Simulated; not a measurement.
Theory: DFT PBE, scalar-relativistic, plane waves, PAW. All cells share a 420 eV cutoff and Γ-centred k meshes spaced at most about 0.3 Å⁻¹ (about 0.25 or finer for metals, 2π included). No spin polarisation.

Each guess is relaxed in cell and atoms at zero pressure, on a coarse mesh first where it starts far from rest and then on a converged one. The steps can't lower the symmetry of the start, but it can rise. Energies are static (0 K, no zero-point motion).

Two unrelaxed guesses for Sr4HfO:

A.

```
Sr Hf O
1.0
     3.42438    0.00000    0.00000
    -1.71219    2.96560    0.00000
     0.00000    0.00000   13.57151
Sr Hf O
4 1 1
Direct
  0.66667 0.33333 0.62764
  0.00000 0.00000 0.87715
  0.00000 0.00000 0.12285
  0.66667 0.33333 0.37236
  0.00000 0.00000 0.50000
  0.66667 0.33333 0.00000
```

B.

```
Sr Hf O
1.0
     4.45311    0.00000    0.00000
     0.00000    4.45311    0.00000
     0.00000    0.00000    7.29374
Sr Hf O
4 1 1
Cartesian
  2.2266 2.2266 5.8055
  2.2266 2.2266 1.4883
  2.2266 0.0000 3.6469
  0.0000 2.2266 3.6469
  0.0000 0.0000 0.0000
  2.2266 2.2266 3.6469
```

Question: Which guess leads to the lower structure, and by how much?

Answer: A ends lower, by 250 meV/atom. A: P-6m2 at 23.0 Å³/atom → P-6m2 at 32.2 Å³/atom; B: P4/mmm at 24.1 Å³/atom → P4/mmm at 36.0 Å³/atom. Counting Hf or Sr atoms around O (for each partner element, those within 1.25 times its shortest distance or 1.15 times the sum of covalent radii, where it is the nearest in units of that sum or under 1.3; a plus sign parts groups by distance over the sum of covalent radii), the end of A has O 6 and the end of B has O 4+2. End of A. Conventional cell: a = 3.718 Å, c = 16.161 Å. Around Sr on its first site lie 3 Hf at 3.54 Å, 6 Sr at 3.72 Å and 3 Sr at 4.26 Å; Hf has 6 Sr at 3.54 Å and 6 Hf at 3.72 Å; O has 6 Sr at 2.67 Å; 1 more site not described. End of B. Conventional cell: a = 4.837 Å, c = 9.243 Å. Sr on a site of symmetry 4mm has 1 O at 2.90 Å, 1 Sr at 3.44 Å, 4 Sr at 3.78 Å and 4 Hf at 3.83 Å; Hf has 8 Sr at 3.83 Å; O has 4 Sr at 2.42 Å and 2 Sr at 2.90 Å; 1 more site not described.

Ends held by symmetry can be saddle points. These runs have no spin–orbit coupling, which can matter for Hf.
